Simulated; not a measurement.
Strain and the gap of InP (zincblende)

InP in the zincblende structure, relaxed with r2SCAN. It is cubic, F-43m (No. 216); conventional cell a = 5.908 Å, 25.77 Å³ an atom. In has 4 P at 2.56 Å; P has 4 In at 2.56 Å.

The axes x, y and z are those of this cell:
```
In P
1.0
     0.00000    2.95379    2.95379
     2.95379    0.00000    2.95379
     2.95379    2.95379    0.00000
In P
1 1
Direct
  0.00000 0.00000 0.00000
  0.25000 0.25000 0.25000
```

Unstrained: The PBE gap is direct at Γ: 0.586 eV. With r2SCAN the gap is 1.026 eV and direct, at Γ. With HSE06 the gap is 1.357 eV and direct, at Γ. Meshes: PBE 8×8×8, r2SCAN 8×8×8, HSE06 6×6×6. Strains are changes of length per length, and xy shears are angles. After each strain the atoms were relaxed again with r2SCAN within the symmetry that the strain leaves, so tilts or polar shifts that break it weren't tested; points keep the names that they have in the unstrained zone. Spin-unpolarised throughout; all numbers are computed.

Changes of the least gap in eV (an overlap counts as a negative gap):
```csv
strain,volume change (%),space group,PBE,r2SCAN,HSE06,"energy rise, r2SCAN (meV/atom)"
uniaxial +5.8 % along [111],+5.8,R3m,-0.455,-0.505,-0.525,32.8
"epitaxial +5.85 % in the xy plane, free normal strain -6.81 %",+4.4,I-4m2,-0.563,-0.640,-0.675,45.3
"xy shear, engineering strain (angle) -2.46 %",0.0,Imm2,-0.087,-0.093,-0.092,2.2
```

Uniaxial +5.8 % along [111], other directions held. HSE06: the gap goes from 1.357 to 0.832 eV (-0.525 eV); with r2SCAN the top three valence levels at Γ, degenerate before, become 2+1 from the top over 343 meV. Stress change with r2SCAN, compression positive: xx -3.33, yy -3.33, zz -3.33, xy -1.68, xz -1.68, yz -1.68 GPa.

Epitaxial +5.85 % in the xy plane, free normal strain -6.81 %. HSE06: the gap goes from 1.357 to 0.682 eV (-0.675 eV); with r2SCAN the top three valence levels at Γ, degenerate before, become 1+2 from the top over 487 meV. Stress change with r2SCAN, compression positive: xx -4.52, yy -4.52, zz +0.04 GPa.

Xy shear, engineering strain (angle) -2.46 %. HSE06: the gap goes from 1.357 to 1.265 eV (-0.092 eV); with r2SCAN the top three valence levels at Γ, degenerate before, become 1+1+1 from the top over 160 meV. Stress change with r2SCAN, compression positive: xx +0.01, yy +0.01, zz -0.01, xy +1.13 GPa.

Spin-orbit coupling is left out, which matters wherever the heavy atoms make up the band edges.

The meshes of the hybrids are coarse, so their gaps aren't converged to the digits shown.

The splittings at Γ are without spin-orbit coupling, which regroups them where it is of like size or larger.

Wall times with 2 atoms in the input: PBE single point (4 runs), 1.3 to 2.8 s each; r2SCAN single point (4 runs), 3.1 to 5.7 s each; HSE06 single point (4 runs), 32 s to 1.9 min each. They ran on 4 threads of Intel Xeon at 2.5 GHz (Skylake/Cascade Lake), where recorded. Launch command of the longest: `dft run input.yaml --threads 4 --pin off --max-ram 4608MiB --backend cpu --events-out ev --progress --plain --runs-dir out`. Each time covers all that its run computed. Some hosts were shared with other jobs. The program was a development build.
